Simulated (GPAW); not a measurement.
## HfGe in GPAW: convergence with k mesh

The system is HfGe.

```xyz
2
Lattice="3.2197 0.0000 0.0000 0.0000 3.2197 0.0000 0.0000 0.0000 4.1084" Properties=species:S:1:pos:R:3 pbc="T T T"
Hf    1.6253    1.6702   -0.0619
Ge   -0.0081    0.0132    0.0370
```

The cell was built by a generator and needn't be a form met in nature.

The cell isn't the ideal one: atoms moved at random, drawn with an rms of 0.1 Å.

```yaml
Program: GPAW 26.7.0
Task: convergence study
Functional: LDA
Potentials_or_basis: the program's PAW data sets (release 1.2.1) made for this functional
Cutoff: 600 eV
Basis: pw
k_mesh: 2 × 2 × 2
Occupations: fermi-dirac, width 0.05 eV
Spin: no spin polarisation
```

These are the settings of the first run; the series varies k mesh, with any setting tied to it.

Hardware: 1 thread of Arm Neoverse V2, on a shared host.

Question: The values tried are 2 × 2 × 2, 3 × 3 × 2, 4 × 4 × 3, 4 × 4 × 4, 5 × 5 × 4, 6 × 6 × 5, 8 × 8 × 6, 9 × 9 × 7, loosest first. From which on does the pressure stay within 0.1 GPa of the tightest run that finished?

Answer: From 8 × 8 × 6 on.

| k mesh | energy less the tightest run, at zero smearing (meV/atom) | pressure (GPa) | largest force (eV/Å) | SCF cycles | CPU time (s) | peak memory (GiB) |
| --- | --- | --- | --- | --- | --- | --- |
| 2 × 2 × 2 | 136.76 | 51.37 | 2.246 | 12 | 3.9 | 0.14 |
| 3 × 3 × 2 | -24.22 | 54.51 | 2.539 | 11 | 4.3 | 0.14 |
| 4 × 4 × 3 | -1.14 | 53.82 | 2.404 | 11 | 9 | 0.15 |
| 4 × 4 × 4 | -3.24 | 54.02 | 2.418 | 11 | 12 | 0.16 |
| 5 × 5 × 4 | -11.73 | 53.54 | 2.246 | 11 | 16 | 0.17 |
| 6 × 6 × 5 | -26.53 | 53.79 | 2.297 | 10 | 26 | 0.2 |
| 8 × 8 × 6 | 1.07 | 54.03 | 2.361 | 12 | 62 | 0.27 |
| 9 × 9 × 7 | 0.00 | 54.02 | 2.336 | 11 | 84 | 0.34 |

Not settled before the last step: the energy (to 1 meV/atom), the largest force (to 0.005 eV/Å). Meshes of other sizes hit other points, so gaps and Fermi surfaces needn't settle smoothly. The tightest run that finished is the yardstick and may itself not be fully converged.

The run has no spin-orbit coupling, so splittings on Hf are missing.
